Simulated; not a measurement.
## Polymorphs of Cd2ReGe2Se

Theory: DFT PBE, scalar-relativistic, plane waves, PAW. Settings: cutoff 420 eV, Γ-centred meshes spaced at most about 0.3 Å⁻¹, and about 0.25 Å⁻¹ or finer for metals (2π included), Gaussian smearing. No spin polarisation.

Energies over the elements count from the elements' standard structures at the same level, with no fitted energy shifts.

All energies are static (0 K, no zero-point motion). Only the structures computed here compete, so a lower one can exist. These runs have no spin–orbit coupling, which can matter for Re. A magnetic state wasn't ruled out in cells without spin, among them P-6m2 at 21.3 Å³/atom, P-6m2 at 21.6 Å³/atom, P4mm. The reference form of Se is held partly by dispersion forces, which this level lacks.

Invented guesses were relaxed alike, and ends that match in structure were merged. ΔE counts from the first row. Coordination counts Ge or Se atoms around Cd and Re (for each partner element, those within 1.25 times its shortest distance or 1.15 times the sum of covalent radii, where it is the nearest in units of that sum or under 1.3; the shortest distance is added where it is long for a bond; a slash parts the counts of unlike sites).

| # | reached from | type and space group | atoms | Å³/atom | coordination | ΔE (meV/atom) | gap on mesh (eV) |
| --- | --- | --- | --- | --- | --- | --- | --- |
| 1 | random cell | P-6m2 (No. 187) | 6 | 21.3 | Cd 6, Re 6 | 0 | 0.00 |
| 2 | random cell | P-6m2 (No. 187) | 6 | 21.6 | Cd 6, Re 6 | 43 | 0.00 |
| 3 | LaGdBr2O2 type (P4mm) | P4mm (No. 99) | 6 | 21.6 | Cd 4 from 3.3 Å/5, Re 4 | 132 | 0.00 |

The lowest: Space group P-6m2 (No. 187), hexagonal, a = 3.993 Å, c = 9.267 Å. Cd is surrounded by 3 Se at 2.85 Å, 3 Ge at 2.88 Å, 1 Re at 2.96 Å and 1 Cd at 3.35 Å; around Re lie 6 Ge at 2.61 Å and 2 Cd at 2.96 Å; Ge has 1 Ge at 2.45 Å, 3 Re at 2.61 Å and 3 Cd at 2.88 Å; Se has 6 Cd at 2.85 Å. Its energy over the elements is +0.10 eV/atom. The separate elements lie lower, so it is unstable against them. An observed structure of this formula, if there is one, may be missing.

```cif
data_structure
_symmetry_space_group_name_H-M 'P-6m2'
_symmetry_Int_Tables_number 187
_cell_length_a 3.9933
_cell_length_b 3.9933
_cell_length_c 9.2671
_cell_angle_alpha 90.000
_cell_angle_beta 90.000
_cell_angle_gamma 120.000
_cell_volume 127.98
loop_
_atom_site_label
_atom_site_type_symbol
_atom_site_symmetry_multiplicity
_atom_site_Wyckoff_symbol
_atom_site_fract_x
_atom_site_fract_y
_atom_site_fract_z
_atom_site_occupancy
Cd1 Cd 2 g 0.00000 0.00000 0.68085 1
Re1 Re 1 a 0.00000 0.00000 0.00000 1
Ge1 Ge 2 h 0.33333 0.66667 0.86775 1
Se1 Se 1 f 0.66667 0.33333 0.50000 1
```

The second: Space group P-6m2 (No. 187), hexagonal, a = 3.962 Å, c = 9.533 Å. Around Cd lie 3 Se at 2.88 Å, 3 Ge at 2.90 Å and 1 Re at 3.01 Å; around Re lie 6 Ge at 2.60 Å and 2 Cd at 3.01 Å; Ge has 1 Ge at 2.46 Å, 3 Re at 2.60 Å and 3 Cd at 2.90 Å; Se has 6 Cd at 2.88 Å. Counting Ge or Se atoms around Cd and Re, the first and the second both have Cd 6, Re 6. The first and the second both hold Ge–Ge pairs. Cells relaxed within their symmetry can be saddle points.

```
Cd Re Ge Se
1.0
     3.96180    0.00000    0.00000
    -1.98090    3.43102    0.00000
     0.00000    0.00000    9.53319
Cd Re Ge Se
2 1 2 1
Direct
  0.00000 0.00000 0.31612
  0.00000 0.00000 0.68388
  0.00000 0.00000 0.00000
  0.33333 0.66667 0.12910
  0.33333 0.66667 0.87089
  0.33333 0.66667 0.50000
```

Some structure types and database cells were kept out of the candidates from the start, so a known form may be missing.
